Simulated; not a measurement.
ScH3: zone-centre modes

The calculation used an electronic-structure code, DFT PBE, scalar-relativistic, plane waves, PAW. Plane waves to 420 eV; Γ-centred k mesh 16×16×16; Fermi-Dirac smearing of 0.15 eV. No spin polarisation. Phonons by linear response, acoustic sum rule imposed.

Relaxed structure:
```
CELL_PARAMETERS angstrom
0.00000 2.38017 2.38017
2.38017 0.00000 2.38017
2.38017 2.38017 0.00000
ATOMIC_POSITIONS crystal
Sc 0.00000 0.00000 0.00000
H 0.25000 0.25000 0.25000
H 0.50000 0.50000 0.50000
H 0.75000 0.75000 0.75000
```

The structure comes from a generated guess, relaxed at this level; another structure or a mixture of phases may lie lower. In a metal, frequencies depend on the k mesh and the smearing, soft modes most.

Question: Is this structure stable against zone-centre distortions?

Answer: No: 3 of the 9 optical modes are imaginary.

Question: List the optical modes at Γ (i marks imaginary ones).

Answer:
```json
{"frequency (cm⁻¹)": "396i", "degeneracy": "3"}
{"frequency (cm⁻¹)": "1079", "degeneracy": "3"}
{"frequency (cm⁻¹)": "1112", "degeneracy": "3"}
```

The PBE phonon run behind this needed 96 s (wall time) on one thread of Intel Xeon at 2.5 GHz (Skylake/Cascade Lake), with a peak memory of 0.67 GiB. Command: `dft run input.yaml --threads 1 --pin off --max-ram 2560MiB --backend cpu --events-out ev --progress --plain --runs-dir out`. The host was shared, and the program was a development build.
